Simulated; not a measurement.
Computed with an electronic-structure code, DFT PBE, scalar-relativistic, plane waves, PAW. Settings: cutoff 420 eV, Γ-centred meshes spaced at most about 0.3 Å⁻¹, and about 0.25 Å⁻¹ or finer for metals (2π included), Gaussian smearing. No spin polarisation in the final relaxations.

These are static total energies at zero pressure. All come from trial cells, and lower structures may exist.

Question: These unrelaxed guesses for GeSe are each relaxed within their symmetry. Order them by the energy at which they end, lowest first.
A.

```
Ge Se
1.0
     0.00000    2.98975    2.98975
     2.98975    0.00000    2.98975
     2.98975    2.98975    0.00000
Ge Se
1 1
Direct
  0.00000 0.00000 0.00000
  0.25000 0.25000 0.25000
```

B.

```
Ge Se
1.0
     3.50738    0.00000    0.00000
     0.00000    3.50738    0.00000
     0.00000    0.00000    4.25042
Ge Se
1 1
Direct
  0.50000 0.50000 0.25031
  0.00000 0.00000 0.58336
```

C.

```
Ge Se
1.0
     3.63000    0.00000    0.00000
     0.00000    3.63000    0.00000
     0.00000    0.00000    3.63000
Ge Se
1 1
Direct
  0.50000 0.50000 0.50000
  0.00000 0.00000 0.00000
```

Answer: A (ends in F-43m, zinc blende type, 0 meV/atom), B (ends in P4mm, 12 meV/atom), C (ends in Pm-3m, caesium chloride type, 133 meV/atom).

The k mesh leaves some 4 meV/atom of noise in the energy of each metallic cell. Weakly bound directions are ill-defined at this level, which has no dispersion term (P4mm), and this can change margins and order among such cells. Cells relaxed within their symmetry can be saddle points. The part of the Crystallography Open Database at hand lists GeSe in space group No. 62, which no cell shown has. Some structure types and database cells were kept out of the candidates from the start, so a known form may be missing.

Cost: 3 of the runs behind this (PBE cell relaxation; inputs of 2 atoms) took 23 to 81 s of wall time each, on one thread of Intel Xeon Platinum 8488C (Sapphire Rapids). Launch command: `dft run input.yaml --threads 1 --pin off --max-ram 2560MiB --backend cpu --events-out ev --progress --plain --runs-dir out`. The hosts were shared, and the program was a development build.
